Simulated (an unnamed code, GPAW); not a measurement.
## A script for Li$_{2}$SnHgTe$_{4}$ (GLLB-SC)

These are simulated results from GPAW 26.7.0, not measurements. The cell was built from a prototype and was relaxed with r2SCAN in plane waves (unnamed code). It may be hypothetical. All runs are without spin polarisation.

The symmetry is I-42m (No. 121, tetragonal); a = 6.406 Å, c = 12.859 Å in the conventional setting, 32.98 Å³ an atom. Li is surrounded by 4 Te at 2.74 Å; Hg is surrounded by 4 Te at 2.87 Å; Sn is surrounded by 4 Te at 2.77 Å; Te is surrounded by 2 Li at 2.74 Å and 1 Sn at 2.77 Å and 1 Hg at 2.87 Å.

GLLB-SC is a model potential. Its fundamental gap is the Kohn-Sham gap plus a derivative discontinuity, which the script evaluates at the band edges among the listed k points. Its total energy isn't variational and serves nothing here.

Input script:

```python
import json
from ase import Atoms
from gpaw import GPAW, PW, FermiDirac

atoms = Atoms(['Li', 'Li', 'Hg', 'Sn', 'Te', 'Te', 'Te', 'Te'],
              cell=[[-3.20311396, 3.20311396, 6.42946802], [3.20311396, -3.20311396, 6.42946802], [3.20311396, 3.20311396, -6.42946802]],
              scaled_positions=[[0.75, 0.25, 0.5], [0.25, 0.75, 0.5], [0.0, 0.0, 0.0], [0.5, 0.5, 0.0], [0.874219058, 0.874219058, 0.487346818], [0.125780942, 0.613127761, 0.0], [0.613127761, 0.125780942, 0.0], [0.386872239, 0.386872239, 0.512653182]],
              pbc=True)
calc = GPAW(mode=PW(400), xc='GLLBSC', kpts={'size': (4, 4, 4), 'gamma': True},
            occupations=FermiDirac(0.02), maxiter=100, legacy_gpaw=True, txt='gpaw.txt')
atoms.calc = calc
res = {'energy': atoms.get_potential_energy(force_consistent=True)}
res['electrons'] = calc.get_number_of_electrons()
res['k'] = calc.get_ibz_k_points().tolist()
res['levels'] = [calc.get_eigenvalues(kpt=i).tolist() for i in range(len(res['k']))]
points = [[0.0, 0.0, 0.0], [0.0, 0.0, 0.5], [0.25, 0.25, 0.25], [0.0, 0.5, 0.0], [0.5, 0.5, -0.5], [0.312049, 0.687951, -0.312049], [-0.312049, 0.312049, 0.312049], [-0.124098, 0.124098, 0.5], [0.5, 0.5, -0.124098]]
bands = calc.fixed_density(kpts=points, symmetry='off', nbands=round(res['electrons']) // 2 + 6, convergence={'bands': -2}, txt='bands.txt')
res['points'] = [bands.get_eigenvalues(kpt=i).tolist() for i in range(len(points))]
homo, lumo = bands.get_homo_lumo()
potential = calc.hamiltonian.xc.response.calculate_discontinuity_potential(homo, lumo)
res['discontinuity'] = bands.hamiltonian.xc.response.calculate_discontinuity(potential)
json.dump(res, open('results.json', 'w'))
print('free energy (eV):', round(res['energy'], 5))
```

Command: `python run.py`.

The log gpaw.txt, trimmed of paths, versions and times, then the last line on the terminal. An iter line gives the energy in eV and the logarithms of the changes of orbitals (plane waves alone) and density (c: converged):

```
___ ___ ___ _ _ _
 |   |   |_  | | | |

 | | | | | . | | | |

 |__ |  _|___|_____|  26.7.0
 |___|_|

Input parameters:
  kpts: {gamma: True,
         size: (4, 4, 4)}
  maxiter: 100
  mode: {ecut: 400.0,
         name: pw}
  occupations: {fixmagmom: False,
                name: fermi-dirac,
                width: 0.02}
  xc: GLLBSC

System changes: positions, numbers, cell, pbc, initial_charges, initial_magmoms

Initialize ...

species:
  Li:
    name:    Lithium
    Z:       3.0
    valence: 1
    core:    2
    charge:  0.0  # [|e|]
    compensation charges:
      type: gauss
      rc: 0.33  # [Å]
      lmax: 2
    cutoffs:
      filter: 1.91  # [Å]
      core: 2.55  # [Å]
    projectors
    | kind |    occ | energy [eV] | rcut [Å] |

    |------|--------|-------------|----------|

    |   2s |  1.000 |      -4.279 |    1.058 |

    |   2p |  0.000 |      -2.495 |    1.058 |

    |    s |        |      22.932 |    1.058 |

    Using partial waves for Li as LCAO basis

  Hg:
    name:    Mercury
    Z:       80.0
    valence: 18
    core:    62
    charge:  0.0  # [|e|]
    compensation charges:
      type: gauss
      rc: 0.41  # [Å]
      lmax: 2
    cutoffs:
      filter: 2.17  # [Å]
      core: 2.06  # [Å]
    projectors
    | kind |    occ | energy [eV] | rcut [Å] |

    |------|--------|-------------|----------|

    |   6s |  2.000 |      -9.684 |    1.307 |

    |   5p |  6.000 |     -69.468 |    1.291 |

    |   6p |  0.000 |      -3.089 |    1.291 |

    |   5d | 10.000 |     -13.011 |    1.302 |

    |    s |        |      17.527 |    1.307 |

    |    d |        |      14.201 |    1.302 |

    Using partial waves for Hg as LCAO basis

  Sn:
    name:    Tin
    Z:       50.0
    valence: 14
    core:    36
    charge:  0.0  # [|e|]
    compensation charges:
      type: gauss
      rc: 0.38  # [Å]
      lmax: 2
    cutoffs:
      filter: 2.23  # [Å]
      core: 2.35  # [Å]
    projectors
    | kind |    occ | energy [eV] | rcut [Å] |

    |------|--------|-------------|----------|

    |   5s |  2.000 |     -11.581 |    1.201 |

    |   5p |  2.000 |      -5.035 |    1.270 |

    |   4d | 10.000 |     -27.256 |    1.185 |

    |    s |        |      15.630 |    1.201 |

    |    p |        |      22.176 |    1.270 |

    |    d |        |      -0.045 |    1.185 |

    Using partial waves for Sn as LCAO basis

  Te:
    name:    Tellurium
    Z:       52.0
    valence: 6
    core:    46
    charge:  0.0  # [|e|]
    compensation charges:
      type: gauss
      rc: 0.36  # [Å]
      lmax: 2
    cutoffs:
      filter: 2.09  # [Å]
      core: 3.17  # [Å]
    projectors
    | kind |    occ | energy [eV] | rcut [Å] |

    |------|--------|-------------|----------|

    |   5s |  2.000 |     -17.259 |    1.180 |

    |   5p |  4.000 |      -8.515 |    1.196 |

    |    s |        |       9.952 |    1.180 |

    |    p |        |      18.697 |    1.196 |

    |    d |        |       0.000 |    1.238 |

    Using partial waves for Te as LCAO basis

Reference energy: -1440197.917655  # eV

Spin-paired calculation

Convergence criteria:
 Maximum [total energy] change in last 3 cyles: 0.0005 eV / valence electron
 Maximum integral of absolute [dens]ity change: 0.0001 electrons / valence electron
[... 15 lines left out ...]
64 k-points: 4 x 4 x 4 Monkhorst-Pack grid + [1/8,1/8,1/8]
13 k-points in the irreducible part of the Brillouin zone
       k-points in crystal coordinates                weights
   0:     0.00000000    0.00000000    0.00000000          1/64
   1:     0.25000000   -0.25000000    0.00000000          4/64
   2:     0.25000000   -0.25000000    0.25000000          4/64
   3:     0.25000000    0.00000000    0.00000000          8/64
   4:     0.25000000    0.25000000   -0.25000000          2/64
   5:     0.25000000    0.25000000    0.25000000          2/64
   6:     0.50000000    0.00000000    0.25000000          8/64
   7:     0.50000000    0.00000000    0.50000000          4/64
   8:     0.50000000    0.25000000    0.25000000         16/64
   9:     0.50000000    0.25000000    0.50000000          8/64
          ...
  12:     0.50000000    0.50000000    0.50000000          1/64

Wave functions: Plane wave expansion
  Cutoff energy: 400.000 eV
  Number of coefficients (min, max): 4768, 4829
  Pulay-stress correction: 0.000000 eV/Ang^3 (de/decut=0.000000)
  Using FFTW library
  ScaLapack parameters: grid=1x1, blocksize=None
  Wavefunction extrapolation:
    Improved wavefunction reuse through dual PAW basis

Occupation numbers: Fermi-Dirac:
  width: 0.0200  # eV

Eigensolver
   Davidson(niter=2)

Densities:
  Coarse grid: 40*40*40 grid
  Fine grid: 80*80*80 grid
  Total Charge: 0.000000

Density mixing:
  Method: separate
  Backend: msr1
  Linear mixing parameter: 0.05
  old densities: 10
  Width of damping distribution: 1.1
  Damping of long wavelength oscillations: 20

Hamiltonian:
  XC and Coulomb potentials evaluated on a 80*80*80 grid
  Using the GLLBSC Exchange-Correlation functional
  External potential:
    NoExternalPotential

XC parameters: GLLBSC functional being used consists of
  -----------------------------------------------------------------------
  | Weight | Module     | Description                                   |

  -----------------------------------------------------------------------
  |  1.000 | SCREENING  | GGA_X_PBE_SOL with 2 nearest neighbor stencil |

  |  1.000 | RESPONSE   | eps=0.0500 eV                                 |

  |  1.000 | XC         | GGA_C_PBE_SOL with 2 nearest neighbor stencil |

  -----------------------------------------------------------------------

Total number of cores used: 1

Number of atoms: 8
Number of atomic orbitals: 45
Number of bands in calculation: 39
Number of valence electrons: 58
Bands to converge: occupied

... initialized

Initializing position-dependent things.

Density initialized from atomic densities
Creating initial wave functions:
  39 bands from LCAO basis set
Positions:
   0 Li    -0.000000    3.203114    3.214734    ( 0.0000,  0.0000,  0.0000)
   1 Li     3.203114    0.000000    3.214734    ( 0.0000,  0.0000,  0.0000)
   2 Hg     0.000000    0.000000    0.000000    ( 0.0000,  0.0000,  0.0000)
   3 Sn     0.000000    0.000000    6.429468    ( 0.0000,  0.0000,  0.0000)
   4 Te     1.561027    1.561027    8.108146    ( 0.0000,  0.0000,  0.0000)
   5 Te     1.561027   -1.561027    4.750790    ( 0.0000,  0.0000,  0.0000)
   6 Te    -1.561027    1.561027    4.750790    ( 0.0000,  0.0000,  0.0000)
   7 Te     1.642087    1.642087    1.678678    ( 0.0000,  0.0000,  0.0000)

Unit cell:
           periodic     x           y           z      points  spacing
  1. axis:    yes   -3.203114    3.203114    6.429468    40     0.1434
  2. axis:    yes    3.203114   -3.203114    6.429468    40     0.1434
  3. axis:    yes    3.203114    3.203114   -6.429468    40     0.1132

  Lengths:   7.864982   7.864982   7.864982
  Angles:  131.934001 131.934001  70.333286

Effective grid spacing dv^(1/3) = 0.1603

iter:   1   -26.464726
iter:   2   -28.316698   -0.80  -1.15
iter:   3   -42.186465   -0.27  -1.09
iter:   4   -28.496836   -0.68  -1.01
iter:   5   -28.827977   -1.94  -1.18
iter:   6   -29.020150   -2.21  -1.21
iter:   7   -28.268462   -2.25  -1.22
iter:   8   -28.010432   -2.15  -1.51
iter:   9   -27.969133   -3.25  -2.38
iter:  10   -27.924571   -3.61  -2.23
iter:  11   -27.881621   -3.96  -2.49
iter:  12   -27.889801   -4.73  -2.96
iter:  13   -27.874941c  -4.90  -3.18
iter:  14   -27.877473c  -5.71  -3.57
iter:  15   -27.872885c  -6.08  -4.06c
iter:  16   -27.875036c  -6.49  -4.02c
iter:  17   -27.872473c  -6.93  -4.51c
iter:  18   -27.873168c  -7.39  -4.65c
iter:  19   -27.872465c  -7.81c -5.14c

Converged after 19 iterations.

Energy contributions relative to reference atoms: (reference = -1440197.917655)

Kinetic:       +167.688204
Potential:     -150.968204
External:        +0.000000
XC:             -38.943308
Entropy (-ST):   -0.000000
Local:           -5.649158
SIC:             +0.000000
--------------------------
Free energy:    -27.872465
Extrapolated:   -27.872465

GLLBSC response reference energy: 1.78451 eV (from HOMO)

Showing only first 2 kpts
 Kpt  Band  Eigenvalues  Occupancy
  0    27      1.78458    2.00000
  0    28      1.78458    2.00000
  0    29      2.57200    0.00000
  0    30      4.40677    0.00000

  1    27      1.06459    2.00000
  1    28      1.68261    2.00000
  1    29      3.48735    0.00000
  1    30      4.22181    0.00000

Fermi level: 2.19759

Gap: 0.787 eV
Transition (v -> c):
  (s=0, k=0, n=28, [0.00, 0.00, 0.00]) -> (s=0, k=0, n=29, [0.00, 0.00, 0.00])
No difference between direct/indirect transitions

free energy (eV): -27.87247
```

The gap in the log is over the mesh alone; results.json adds the listed points. GLLB-SC gives a gap of 1.17 eV (0.787 eV Kohn-Sham over the listed points plus 0.379 eV discontinuity). On the same cell, plane-wave PBE (unnamed code, 6×6×6 k points and the special points) gives a gap of 0.56 eV and r2SCAN a gap of 0.86 eV; on shared hosts these took about 65 and 120 core-seconds on the 8-atom cell. Spin-orbit coupling, left out in all these runs, can cut or reorder the gap by tenths of an eV, up to about 1 eV with Pb or Bi.

Spin-orbit coupling is left out; in compounds of Pb, Bi, Tl or Hg it can lower a gap by up to about 1 eV, split its edges or invert the bands.
